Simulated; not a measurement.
Method: DFT PBE, scalar-relativistic, plane waves, PAW. All cells share a 420 eV cutoff and Γ-centred k meshes spaced about 0.3 Å⁻¹ or finer (0.25 for metals, 2π included). No spin polarisation.

All energies are static (0 K, no zero-point motion).

Two relaxed structures of TaGe4Pt:

A.

```yaml
crystal:
  lattice:
    - [3.89333, 0.00000, 0.00000]
    - [0.00000, 3.89333, 0.00000]
    - [0.00000, 0.00000, 7.36159]
  atoms:
    - { symbol: Ta, position: [0.00000, 0.00000, 0.00000] }
    - { symbol: Ge, position: [0.50000, 0.00000, 0.73835] }
    - { symbol: Ge, position: [0.00000, 0.50000, 0.26165] }
    - { symbol: Ge, position: [0.50000, 0.00000, 0.26165] }
    - { symbol: Ge, position: [0.00000, 0.50000, 0.73835] }
    - { symbol: Pt, position: [0.50000, 0.50000, 0.50000] }
```

B.

```yaml
crystal:
  lattice:
    - [6.21614, 0.00000, 0.00000]
    - [0.00000, 6.21614, 0.00000]
    - [0.00000, 0.00000, 5.46053]
  atoms:
    - { symbol: Ta, position: [0.00000, 0.00000, 0.75000] }
    - { symbol: Ta, position: [0.00000, 0.00000, 0.25000] }
    - { symbol: Ge, position: [0.14481, 0.64484, 0.00000] }
    - { symbol: Ge, position: [0.85519, 0.64484, 0.50000] }
    - { symbol: Ge, position: [0.64484, 0.85519, 0.00000] }
    - { symbol: Ge, position: [0.64484, 0.14481, 0.50000] }
    - { symbol: Ge, position: [0.85519, 0.35516, 0.00000] }
    - { symbol: Ge, position: [0.14481, 0.35516, 0.50000] }
    - { symbol: Ge, position: [0.35516, 0.85519, 0.50000] }
    - { symbol: Ge, position: [0.35516, 0.14481, 0.00000] }
    - { symbol: Pt, position: [0.50000, 0.50000, 0.75000] }
    - { symbol: Pt, position: [0.50000, 0.50000, 0.25000] }
```

Problem. Which form is favoured at zero pressure, and by what margin per atom?

Solution. They are level within the accuracy (6 meV/atom apart, with A the lower in these runs). A has space group P4/mmm (No. 123), 18.6 Å³/atom and no gap on its mesh; B has space group P4/mcc (No. 124), 17.6 Å³/atom and no gap. B holds Ge–Ge pairs (shortest 2.55 Å); in A the shortest Ge–Ge distance is 2.75 Å, near bonding range too. In A, Ta has 8 Ge at 2.74 Å; Ge is surrounded by 2 Pt at 2.62 Å, 2 Ta at 2.74 Å and 4 Ge at 2.75 Å; around Pt lie 8 Ge at 2.62 Å. In B, Ta has 2 Ta at 2.73 Å and 8 Ge at 2.75 Å; Ge has 1 Ge at 2.55 Å, 2 Ta at 2.75 Å and 2 Pt at 2.75 Å; Pt is surrounded by 2 Pt at 2.73 Å and 8 Ge at 2.75 Å. Both come from trial cells of a structure search, whose lowest cell (Cm, 17.7 Å³/atom) lies 56 meV/atom below the lower of the two.

The k mesh leaves some 4 meV/atom of noise in the energy of each metallic cell. Spin–orbit coupling, which can matter for Pt and Ta, is left out. Cells relaxed within their symmetry can be saddle points. Some candidate types were left out of the draw beforehand, so a known form may be missing.

Time and hardware: 3 of the runs behind this (PBE cell relaxation; inputs of 6 to 12 atoms) took 85 s to 14 min of wall time each, on one thread of Intel Xeon at 2.7 GHz. Launch command: `dft run input.yaml --threads 1 --pin off --max-ram 2560MiB --backend cpu --events-out ev --progress --plain --runs-dir out`. The hosts were shared, so the times are rough. The program was a development build.
